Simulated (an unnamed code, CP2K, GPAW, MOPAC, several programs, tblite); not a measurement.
## Many methods on one cell: MgHgO2 (ordering on zincblende)

An ordered 4-atom cell of MgHgO2 on the zincblende lattice (P-4m2), relaxed with r2SCAN in the unnamed code, was computed with several methods. It is tetragonal, P-4m2 (No. 115); a = 3.388 Å, c = 5.039 Å in the conventional setting, 14.46 Å³ an atom. Mg is surrounded by 4 O at 1.98 Å; O is surrounded by 2 Mg at 1.98 Å and 2 Hg at 2.26 Å; Hg is surrounded by 4 O at 2.26 Å. The structure was generated, not taken from experiment, and needn't be the ground state; spin polarisation is off.

```cif
data_structure
_symmetry_space_group_name_H-M 'P 1'
_symmetry_Int_Tables_number 1
_cell_length_a 3.3878
_cell_length_b 3.3878
_cell_length_c 5.0395
_cell_angle_alpha 90.000
_cell_angle_beta 90.000
_cell_angle_gamma 90.000
_cell_volume 57.84
loop_
_atom_site_label
_atom_site_type_symbol
_atom_site_fract_x
_atom_site_fract_y
_atom_site_fract_z
_atom_site_occupancy
Mg1 Mg 0.00000 0.00000 0.00000 1
O1 O 0.00000 0.50000 0.20232 1
Hg1 Hg 0.50000 0.50000 0.50000 1
O2 O 0.50000 0.00000 0.79768 1
```

Gaps and times are for a single point on this cell; volume and bulk modulus come from each method's own relaxation or energy curve at fixed shape, which is too stiff where a cell has free coordinates or axes. Times are rough, from shared hosts (Arm Neoverse V1), and each method has its own mesh and cell size. A double dagger marks a value from a curve with shape and coordinates held. PM6 (MOPAC), PM7 (MOPAC), GFN1-xTB (tblite), GFN2-xTB (tblite) treat a cluster of cells at its zone centre, which samples few k points: where these miss a band edge, the gap comes out too large for that reason alone. Gaps from k meshes are read at a limited set of points (mesh, symmetry points, PBE's band edges), so each method's own least gap may be somewhat smaller. xTB and the PM methods were fitted mostly to molecules, and can miss a solid's gap by electronvolts. Minimal bases can be far off for gaps. d marks a direct gap, i an indirect one (no mark: not told apart), a dash a value that wasn't computed or didn't pass its checks.

```tsv
method	kind	gap (eV)	own volume (Å³/atom)	bulk modulus (GPa)	atoms computed	processor time
light PBE (260 eV and a coarse mesh)	light plane-wave	0	–	–	4	1.8 s
GFN1-xTB (tblite)	tight binding	0.28	13.43‡	64‡	72	–
PM6 (MOPAC)	semi-empirical	4.72	–	–	72	–
PM7 (MOPAC)	semi-empirical	3.18	13.52‡	214‡	72	–
GFN2-xTB (tblite)	tight binding	0.05	–	–	72	–
PBE	semilocal	0.02 d	15.01	96‡	4	9.9 s
PBE/SZV (CP2K)	small basis	0	–	–	4	–
PBE/DZVP (CP2K)	small basis	0	–	–	4	–
r2SCAN	semilocal	0.31 d	14.46	111‡	4	26 s
PBE/single zeta (GPAW)	small basis	0	–	–	4	–
```

Against r2SCAN (0.31 eV) and with closed or daggered gaps left aside, the nearest gap at the points sampled is that of GFN1-xTB (tblite) (-0.03 eV) and the farthest that of PM6 (MOPAC) (+4.41 eV). r2SCAN is only a yardstick of convenience: semilocal gaps usually lie below measured ones, which GLLB-SC and hybrids aim to mend.

Volumes against r2SCAN's: PBE +3.8 %.

Spin-orbit coupling is left out; in compounds of Pb, Bi, Tl or Hg it can lower a gap by up to about 1 eV, split its edges or invert the bands.
